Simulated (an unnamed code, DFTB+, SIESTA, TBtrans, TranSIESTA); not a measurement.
# Green-function transport: diisocyanobenzene between two C chains (relaxed at zero bias, lead layers held), part 4 of 6

Which level of theory is enough for the transmission of diisocyanobenzene between two C chains (relaxed at zero bias, lead layers held)? The current runs along the third cell vector; the first and last atoms are layers of the leads.

SIESTA 5.4.2, the unnamed code, TranSIESTA 5.4.2, TBtrans 5.4.2 and DFTB+ 25.1 with libNEGF; PBE, numerical atomic orbitals (DZP), PseudoDojo norm-conserving files converted to PSML; other levels are named step by step (the session's first sound run).

So far, transmission at the Fermi level: step 3 (the same cell by plane waves) 0.610.

### Step 6. Transmission at zero bias, case PBE, DZP

This step: PBE, numerical atomic orbitals (DZP), PseudoDojo norm-conserving files converted to PSML; open system by non-equilibrium Green functions (TBtrans 5.4.2).

T(E) comes from the Green function of the saved Hamiltonian with both leads attached, energy by energy.

TBT.fdf

```
TS.Voltage 0 eV
%block TBT.k
  1 0 0 0.0
  0 1 0 0.0
  0 0 1 0.0
%endblock TBT.k
%block TBT.Contour.line
  from -2.0125 eV to 2.0125 eV
  delta 0.025 eV
  method mid-rule
%endblock TBT.Contour.line
TBT.T.Bulk true
TBT.DOS.Gf true
TBT.T.Eig 3
TBT.Elecs.Eta 0.0001 eV
TBT.DOS.A true
TBT.Current.Orb true
%include DEV.fdf
```

On the command line:

```console
$ OMP_NUM_THREADS=1 mpirun -n 2 tbtrans TBT.fdf > dzp.tbt0.out
```

The log of the run:

```text
[set-up: chosen lines alone; mixer, timer, moment and ruler lines and repeats of a warning are left out throughout]
                           *  WELCOME TO TBtrans  *
reinit: Reading from file TBT.fdf
reinit: System Label: DEV
tbt: Number of transport k-points = 1
tbt: Electronic temperature (reference)             =  300.0000 K
tbt: No applied bias
tbt:           >> Electrodes <<
tbt: >> Left
tbt:   Chemical shift                               =    0.000000 eV
tbt:   Electronic temperature                       =  300.000000 K
tbt:   Electrode self-energy imaginary Eta          =  0.1000E-03 eV
tbt: >> Right
tbt:   Chemical shift                               =    0.000000 eV
tbt:   Electronic temperature                       =  300.000000 K
tbt:   Electrode self-energy imaginary Eta          =  0.1000E-03 eV
ts:              >> TBtrans contour <<
 Left principal cell is perfect!
 Right principal cell is perfect!
Region (18): [A]-device
  [ 7 -- 24 ]
  [ 1 -- 6 ]
  [ 7 -- 10 ]
  [ 25 -- 30 ]
  [ 21 -- 24 ]
Region (4): [TRI] device region
tbt: Estimated file size of DEV.TBT.nc: 17.677 MB
[...]
Currents (ensure entire Fermi function window):
Left -> Right, V [V] / I [A]:  0.00000     V /  0.00000     A
Left -> Right, V [V] / P [W]:  0.00000     V /  0.00000     W
```

Numbers from this step:

```yaml
transmission_at_the_fermi_level: 0.5904
open_channels_of_the_lead: 2.000
conductance: 0.5904 G₀
thermopower: -0.6077 μV/K
```

One spin. Transmission against energy, zero at the Fermi level:

energy (eV), transmission and a bar from the least value:
```
   -2.000      0.821 ##############################
   -1.900      0.784 ##########################
   -1.800      0.749 #####################
   -1.700      0.717 #################
   -1.600      0.689 ##############
   -1.500      0.664 ###########
   -1.400      0.643 ########
   -1.300      0.625 ######
   -1.200      0.610 ####
   -1.100      0.598 ###
   -1.000      0.589 ##
   -0.900      0.582 #
   -0.800      0.577 
   -0.700      0.574 
   -0.600      0.573 
   -0.500      0.574 
   -0.400      0.575 
   -0.300      0.578 #
   -0.200      0.581 #
   -0.100      0.586 ##
    0.000      0.590 ##
    0.100      0.595 ###
    0.200      0.601 ###
    0.300      0.606 ####
    0.400      0.612 #####
    0.500      0.618 #####
    0.600      0.624 ######
    0.700      0.630 #######
    0.800      0.636 ########
    0.900      0.643 ########
    1.000      0.650 #########
    1.100      0.658 ##########
    1.200      0.667 ###########
    1.300      0.677 #############
    1.400      0.688 ##############
    1.500      0.701 ###############
    1.600      0.715 #################
    1.700      0.732 ###################
    1.800      0.750 #####################
    1.900      0.771 ########################
    2.000      0.793 ###########################
```

Mulliken DOS an atom, one spin over height of the atomic layer and energy from the Fermi level.

Ten even steps from '_' (0.011 states/eV) to '@' (0.183 states/eV), each cell a mean:
```
**::++--________--++::**
##..**--________--**..##
##..**--________--**..##
##::**--________--**::##
##::**==________==**::##
##::**==________==**::##
**--++==________==++--**
**--++==________==++--**
++==++==________==++==++
====++==________==++====
--++==++________++==++--
::**==++________++==**::
::##==++________++==##::
..##--++________++--##..
..%%--++________++--%%..
__%%--++________++--%%__
__@@::++________++::@@__
..@@::++________++::@@..
..@@::++________++::@@..
::@@::++________++::@@::
--@@::++__....__++::@@--
==@@::++__....__++::@@==
```
Columns: height of the atomic layer (Å) from 8.35 to 21.6 (not evenly spaced); rows upwards: energy from the Fermi level (eV) from -2 to 2.

One spin. The open channels of the lead stays at 2.00 for energy from -2 to 2 eV.

One spin; device region. Table of density of states, device by energy, zero at the Fermi level; read off at these points:

energy (eV), density of states, device (states/eV) and a bar from the least value:
```
    -2.00       1.14 ##############################
    -1.80       1.07 ######################
    -1.60       1.01 ###############
    -1.40       0.96 #########
    -1.20       0.93 #####
    -1.00       0.90 ##
    -0.80       0.89 
    -0.60       0.88 
    -0.40       0.89 #
    -0.20       0.90 ##
     0.00       0.91 ####
     0.20       0.93 #####
     0.40       0.95 #######
     0.60       0.96 ########
     0.80       0.96 #########
     1.00       0.97 ##########
     1.02       0.97 ##########
     1.20       0.97 #########
     1.40       0.96 #########
     1.60       0.95 ########
     1.80       0.94 #######
     2.00       0.94 ######
```

Table of eigenchannel transmission by energy, zero at the Fermi level:

| energy (eV) | channel 1 | channel 2 |
| --- | --- | --- |
| -2.000 | 0.821 | 2.4e-4 |
| -1.900 | 0.784 | 2.9e-4 |
| -1.800 | 0.749 | 3.3e-4 |
| -1.700 | 0.717 | 3.8e-4 |
| -1.600 | 0.688 | 4.2e-4 |
| -1.500 | 0.664 | 4.6e-4 |
| -1.400 | 0.642 | 5.1e-4 |
| -1.300 | 0.624 | 5.5e-4 |
| -1.200 | 0.609 | 6.0e-4 |
| -1.100 | 0.597 | 6.4e-4 |
| -1.000 | 0.588 | 6.8e-4 |
| -0.900 | 0.581 | 7.2e-4 |
| -0.800 | 0.576 | 7.7e-4 |
| -0.700 | 0.573 | 8.1e-4 |
| -0.600 | 0.572 | 8.5e-4 |
| -0.500 | 0.573 | 8.9e-4 |
| -0.400 | 0.574 | 9.3e-4 |
| -0.300 | 0.577 | 9.6e-4 |
| -0.200 | 0.580 | 0.00100 |
| -0.100 | 0.585 | 0.00103 |
| 0.000 | 0.589 | 0.00106 |
| 0.100 | 0.594 | 0.00109 |
| 0.200 | 0.600 | 0.00112 |
| 0.300 | 0.605 | 0.00114 |
| 0.400 | 0.611 | 0.00116 |
| 0.500 | 0.617 | 0.00117 |
| 0.600 | 0.623 | 0.00118 |
| 0.700 | 0.629 | 0.00119 |
| 0.800 | 0.635 | 0.00119 |
| 0.900 | 0.642 | 0.00119 |
| 1.000 | 0.649 | 0.00118 |
| 1.100 | 0.657 | 0.00118 |
| 1.200 | 0.666 | 0.00117 |
| 1.300 | 0.676 | 0.00115 |
| 1.400 | 0.687 | 0.00114 |
| 1.500 | 0.700 | 0.00112 |
| 1.600 | 0.714 | 0.00110 |
| 1.700 | 0.730 | 0.00108 |
| 1.800 | 0.749 | 0.00106 |
| 1.900 | 0.770 | 0.00104 |
| 2.000 | 0.792 | 0.00102 |

The conductance is 0.590 G0. At the Fermi level one eigenchannel carries it, with T = 0.59. By hand: With G0 = 2e²/h = 77.48 µS, G = 0.590 × 77.48 µS = 45.7 µS, a resistance of 21.9 kΩ. Mott's formula S = −(π²k²T/3e) d ln T/dE has the factor 7.33 µV/K × eV at 300 K; T(−0.05 eV) = 0.5879 and T(+0.05 eV) = 0.5929 give a slope of 0.0831 per eV and S ≈ -0.609 µV/K, against -0.608 from the full integral. The shot noise follows from the channels: F = ΣT(1 − T)/ΣT = 0.243 / 0.590 = 0.41.

### Step 7. Self-consistent junction, 0 V, case basis SZP

This step: PBE, numerical atomic orbitals (SZP), PseudoDojo norm-conserving files converted to PSML; open system by non-equilibrium Green functions (TranSIESTA 5.4.2).

Changed here: basis SZP. A smaller basis is cheaper as a rule and a larger one more complete; the conductance shows what that is worth. The electrode was run again at this level first.

DEV.fdf

```
SystemLabel DEV
NumberOfAtoms 30
NumberOfSpecies 3
%block ChemicalSpeciesLabel
  1 6 C
  2 7 N
  3 1 H
%endblock ChemicalSpeciesLabel
LatticeConstant 1.0 Ang
%block LatticeVectors
  10.816016 0.000000 0.000000
  0.000000 9.000000 0.000000
  0.000000 0.000000 29.995723
%endblock LatticeVectors
AtomicCoordinatesFormat Ang
%block AtomicCoordinatesAndAtomicSpecies
  5.408008 4.500000 0.640000 1
  5.408008 4.500000 1.920000 1
  5.408008 4.500000 3.200000 1
  5.408008 4.500000 4.480000 1
  5.408008 4.500000 5.760000 1
  5.408008 4.500000 7.040000 1
  5.408008 4.500000 8.353635 1
  5.408008 4.500000 9.660385 1
  5.408008 4.499999 10.976126 1
  5.408008 4.499999 12.201990 2
  5.408009 4.499999 13.558008 1
  3.219394 4.499996 13.735765 3
  7.596626 4.500005 13.735764 3
  6.641532 4.500000 14.298170 1
  4.174487 4.499998 14.298172 1
  6.641532 4.499997 15.697554 1
  4.174488 4.500000 15.697556 1
  7.596625 4.499995 16.259959 3
  3.219395 4.500004 16.259962 3
  5.408011 4.499998 16.437721 1
  5.408012 4.499998 17.793696 2
  5.408010 4.499999 19.019651 1
  5.408008 4.500000 20.335314 1
  5.408008 4.500000 21.642092 1
  5.408008 4.500000 22.955723 1
  5.408008 4.500000 24.235723 1
  5.408008 4.500000 25.515723 1
  5.408008 4.500000 26.795723 1
  5.408008 4.500000 28.075723 1
  5.408008 4.500000 29.355723 1
%endblock AtomicCoordinatesAndAtomicSpecies
XC.Functional GGA
XC.Authors PBE
PAO.BasisSize SZP
PAO.EnergyShift 0.01 Ry
PAO.SplitNorm 0.15
Mesh.Cutoff 300 Ry
ElectronicTemperature 300 K
Spin non-polarized
MaxSCFIterations 200
SCF.MustConverge true
SCF.DM.Tolerance 0.002
SCF.H.Tolerance 0.03 eV
TS.SCF.DM.Tolerance 0.0001
TS.SCF.H.Tolerance 2.205e-04 Ry
SCF.Mixer.Method Pulay
SCF.Mixer.Weight 0.1
SCF.Mixer.History 10
WriteMullikenPop 1
%block kgrid.MonkhorstPack
  1 0 0 0.0
  0 1 0 0.0
  0 0 6 0.0
%endblock kgrid.MonkhorstPack
%block TS.Elecs
  Left
  Right
%endblock TS.Elecs
%block TS.Elec.Left
  HS ELEC.TSHS
  DM-init bulk
  chemical-potential Left
  semi-inf-direction -A3
  electrode-position 1
  bulk true
  Eta 0.0001 eV
  Out-of-core true
  tbt.Out-of-core false
%endblock TS.Elec.Left
%block TS.Elec.Right
  HS ELEC.TSHS
  DM-init bulk
  chemical-potential Right
  semi-inf-direction +A3
  electrode-position end -1
  bulk true
  Eta 0.0001 eV
  Out-of-core true
  tbt.Out-of-core false
%endblock TS.Elec.Right
%block TS.ChemPots
  Left
  Right
%endblock TS.ChemPots
%block TS.ChemPot.Left
  mu V/2
  contour.eq
    begin
      C-Left
      T-Left
    end
%endblock TS.ChemPot.Left
%block TS.Contour.C-Left
  part circle
  from -40.0 eV + V/2 to -10 kT + V/2
  points 25
  method g-legendre
%endblock TS.Contour.C-Left
%block TS.Contour.T-Left
  part tail
  from prev to inf
  points 10
  method g-fermi
%endblock TS.Contour.T-Left
%block TS.ChemPot.Right
  mu -V/2
  contour.eq
    begin
      C-Right
      T-Right
    end
%endblock TS.ChemPot.Right
%block TS.Contour.C-Right
  part circle
  from -40.0 eV - V/2 to -10 kT - V/2
  points 25
  method g-legendre
%endblock TS.Contour.C-Right
%block TS.Contour.T-Right
  part tail
  from prev to inf
  points 10
  method g-fermi
%endblock TS.Contour.T-Right
TS.Elecs.Neglect.Principal true
TS.Contours.Eq.Pole 2.5 eV
%block TS.Contours.nEq
  neq
%endblock TS.Contours.nEq
%block TS.Contour.nEq.neq
  part line
  from -|V|/2 - 5 kT to |V|/2 + 5 kT
  delta 0.02 eV
  method mid-rule
%endblock TS.Contour.nEq.neq
SaveElectrostaticPotential true
DM.UseSaveDM true
SolutionMethod transiesta
TS.Voltage 0 eV
TS.SCF.dQ.Converge false
TS.Contours.nEq.Eta 0.005 eV
```

On the command line:

```console
$ OMP_NUM_THREADS=1 mpirun -n 2 siesta DEV.fdf > szp.scf0.out
```

The log of the run:

```text
[...]
initatomlists: Number of atoms, orbitals, and projectors:     30   250   228
siesta: k-grid: Number of k-points = 4
ts: Voltage                                         =    0.0000 Volts
Attempting to read DM, EDM from TSDE file... Failed...
Attempting to read DM from file... Failed...
InitMesh: MESH = 120 x 96 x 320 = 3686400
[...]
iscf     Eharris(eV)        E_KS(eV)     FreeEng(eV)     dDmax    Ef(eV) dHmax(eV)
[...]
ts-scf:    9    -5643.709095    -5643.774556    -5643.774556  0.000457 -7.016291  0.020089
[...]
ts-q:    60.639    22.848     1.191    22.848     1.191 -0.131E+00
ts-scf:   12    -5643.801098    -5643.807643    -5643.807643  0.000052 -7.016291  0.001419
[...]
SCF Convergence by DM+H criterion
max |DM_out - DM_in|         :     0.0000520653
max |H_out - H_in|      (eV) :     0.0014186264
     Q(TS) - Q(dev)          :    -0.1308866367
SCF cycle converged after 12 iterations
Total charge                  [Q]  :    109.86911
Excess charge                [dQ]  : -1.30887E-01
siesta:         Total =   -4497.545353
siesta:         Fermi =      -7.016291
dhscf: Vacuum level (max, mean) =    0.025446   -0.363333 eV
Job completed
```

Numbers from this step:

| Quantity | Value |
| --- | --- |
| orbitals | 250 |
| excess charge of the open region | -0.131 e |

The open region is not held to a fixed charge; it ends 0.13 electron under neutrality, which is much: levels can be shifted. The largest force on an atom between the electrode layers and over 3 Å from them is 1.6 eV/Å.

### Step 8. Transmission at zero bias, case basis SZP

This step: PBE, numerical atomic orbitals (SZP), PseudoDojo norm-conserving files converted to PSML; open system by non-equilibrium Green functions (TBtrans 5.4.2).

TBT.fdf is that of step 6.

On the command line:

```console
$ OMP_NUM_THREADS=1 mpirun -n 2 tbtrans TBT.fdf > szp.tbt0.out
```

The log of the run:

```text
[set-up: chosen lines alone; mixer, timer, moment and ruler lines and repeats of a warning are left out throughout]
                           *  WELCOME TO TBtrans  *
reinit: Reading from file TBT.fdf
reinit: System Label: DEV
tbt: Number of transport k-points = 1
tbt: Electronic temperature (reference)             =  300.0000 K
tbt: No applied bias
tbt:           >> Electrodes <<
tbt: >> Left
tbt:   Chemical shift                               =    0.000000 eV
tbt:   Electronic temperature                       =  300.000000 K
[...]
tbt:   Electronic temperature                       =  300.000000 K
tbt:   Electrode self-energy imaginary Eta          =  0.1000E-03 eV
ts:              >> TBtrans contour <<
 Left principal cell is perfect!
 Right principal cell is perfect!
Region (18): [A]-device
  [ 7 -- 24 ]
  [ 1 -- 6 ]
  [ 7 -- 10 ]
  [ 25 -- 30 ]
  [ 21 -- 24 ]
Region (4): [TRI] device region
tbt: Estimated file size of DEV.TBT.nc: 9.309 MB
[...]
Currents (ensure entire Fermi function window):
Left -> Right, V [V] / I [A]:  0.00000     V /  0.00000     A
Left -> Right, V [V] / P [W]:  0.00000     V /  0.00000     W
```

One spin. Table of transmission by energy, zero at the Fermi level:

| energy (eV) | transmission |
| --- | --- |
| -2.000 | 0.922 |
| -1.800 | 0.846 |
| -1.600 | 0.771 |
| -1.400 | 0.709 |
| -1.200 | 0.662 |
| -1.000 | 0.629 |
| -0.800 | 0.607 |
| -0.600 | 0.595 |
| -0.400 | 0.590 |
| -0.200 | 0.590 |
| 0.000 | 0.592 |
| 0.200 | 0.596 |
| 0.400 | 0.601 |
| 0.600 | 0.606 |
| 0.800 | 0.612 |
| 1.000 | 0.619 |
| 1.200 | 0.629 |
| 1.400 | 0.643 |
| 1.600 | 0.663 |
| 1.800 | 0.692 |
| 2.000 | 0.731 |

The conductance is 0.592 G0, within 0.5 % of that of the case PBE, DZP. At the Fermi level one eigenchannel carries it, with T = 0.59.

### Step 9. The source contact

This step: DFTB with the mio-1-1 Slater-Koster set, self-consistent charges, non-equilibrium Green functions with a Poisson solver (DFTB+ 25.1 with libNEGF).

Changed here: DFTB, mio. A cheaper Hamiltonian on the same geometry shows what the approximation costs. DFTB+ wants the junction with two more principal layers on either side as contacts, as in geo.gen. Each contact's Hamiltonian, charges and Fermi level come from a bulk run of its two layers; for a wire the k-points stand on the first axis by the program's rule. The drain runs alike.

dftb_in.hsd

```
Geometry = GenFormat {
  <<< "geo.gen"
}
Transport {
  Device {
    AtomRange = 1 30
    FirstLayerAtoms = 1 7 25
  }
  Contact {
    Id = "source"
    AtomRange = 31 42
  }
  Contact {
    Id = "drain"
    AtomRange = 43 54
  }
  Task = ContactHamiltonian {
    ContactId = "source"
  }
}
Hamiltonian = DFTB {
  SCC = Yes
  SccTolerance = 1e-05
  MaxSccIterations = 250
  Mixer = Broyden {
    MixingParameter = 0.05
  }
  SlaterKosterFiles = Type2FileNames {
    Prefix = "skf/"
    Separator = "-"
    Suffix = ".skf"
  }
  MaxAngularMomentum {
    C = "p"
    N = "p"
    H = "s"
  }
  TruncateSKRange = {
    SKMaxDistance [Angstrom] = 5.76
    HardCutoff = Yes
  }
  Filling = Fermi {
    Temperature [K] = 300
  }
  KPointsAndWeights = SupercellFolding {
    24 0 0
    0 1 0
    0 0 1
    0.5 0.0 0.0
  }
}
ParserOptions {
  ParserVersion = 14
}
```

geo.gen

```
54 C
  C N H
   1 1     5.408008     4.500000     0.640000
   2 1     5.408008     4.500000     1.920000
   3 1     5.408008     4.500000     3.200000
   4 1     5.408008     4.500000     4.480000
   5 1     5.408008     4.500000     5.760000
   6 1     5.408008     4.500000     7.040000
   7 1     5.408008     4.500000     8.353635
   8 1     5.408008     4.500000     9.660385
   9 1     5.408008     4.499999    10.976126
  10 2     5.408008     4.499999    12.201990
  11 1     5.408009     4.499999    13.558008
  12 3     7.596626     4.500005    13.735764
  13 3     3.219394     4.499996    13.735765
  14 1     6.641532     4.500000    14.298170
  15 1     4.174487     4.499998    14.298172
  16 1     6.641532     4.499997    15.697554
  17 1     4.174488     4.500000    15.697556
  18 3     7.596625     4.499995    16.259959
  19 3     3.219395     4.500004    16.259962
  20 1     5.408011     4.499998    16.437721
  21 2     5.408012     4.499998    17.793696
  22 1     5.408010     4.499999    19.019651
  23 1     5.408008     4.500000    20.335314
  24 1     5.408008     4.500000    21.642092
  25 1     5.408008     4.500000    22.955723
  26 1     5.408008     4.500000    24.235723
  27 1     5.408008     4.500000    25.515723
  28 1     5.408008     4.500000    26.795723
  29 1     5.408008     4.500000    28.075723
  30 1     5.408008     4.500000    29.355723
  31 1     5.408008     4.500000    -7.040000
  32 1     5.408008     4.500000    -5.760000
  33 1     5.408008     4.500000    -4.480000
  34 1     5.408008     4.500000    -3.200000
  35 1     5.408008     4.500000    -1.920000
  36 1     5.408008     4.500000    -0.640000
  37 1     5.408008     4.500000   -14.720000
  38 1     5.408008     4.500000   -13.440000
  39 1     5.408008     4.500000   -12.160000
  40 1     5.408008     4.500000   -10.880000
  41 1     5.408008     4.500000    -9.600000
  42 1     5.408008     4.500000    -8.320000
  43 1     5.408008     4.500000    30.635723
  44 1     5.408008     4.500000    31.915723
  45 1     5.408008     4.500000    33.195723
  46 1     5.408008     4.500000    34.475723
  47 1     5.408008     4.500000    35.755723
  48 1     5.408008     4.500000    37.035723
  49 1     5.408008     4.500000    38.315723
  50 1     5.408008     4.500000    39.595723
  51 1     5.408008     4.500000    40.875723
  52 1     5.408008     4.500000    42.155723
  53 1     5.408008     4.500000    43.435723
  54 1     5.408008     4.500000    44.715723
```

On the command line:

```console
$ OMP_NUM_THREADS=2 dftb+ > mio11.source.out
```

The log of the run:

```text
|  DFTB+ development version (commit: a23bfb2)
[...]
WARNING!
-> Artificially truncating the SK table, this is normally a bad idea!
[...]
WARNING!
-> Dipole printed for extended system : value printed is not well defined
[...]
Mode:                        Static calculation
Self consistent charges:     Yes
SCC-tolerance:                 0.100000E-04
Max. scc iterations:                    250
[...]
Electronic solver:           Relatively robust
Mixer:                       Broyden mixer
[...]
Included shells:             C:  s, p
                             N:  s, p
                             H:  s
[...]
***  Geometry step: 0
 iSCC Total electronic   Diff electronic      SCC error
[...]
1   -0.21738390E+02    0.00000000E+00    0.13322676E-13
Total Energy:                      -20.2736049057 H         -551.6729 eV
Extrapolated to 0K:                -20.2736692847 H         -551.6746 eV
Total Mermin free energy:          -20.2737336637 H         -551.6764 eV
[...]
shiftcont_source.bin written to file
```

This step gave:

- Fermi energy: -4.966 eV

[end of part 4 of 6]

[Logs are printed without paths, hosts, clocks, repeated set-up lines and the standing remarks that a program may print on its own settings, such as how far it seeks lower states.]

[Hosts, paths, dates, database ids (printed as entryN), source tags and the programs' standing remarks are cut or masked in the printed files.]

[The hand estimate by Mott's formula is printed only where it lies within 25 % of the full integral.]
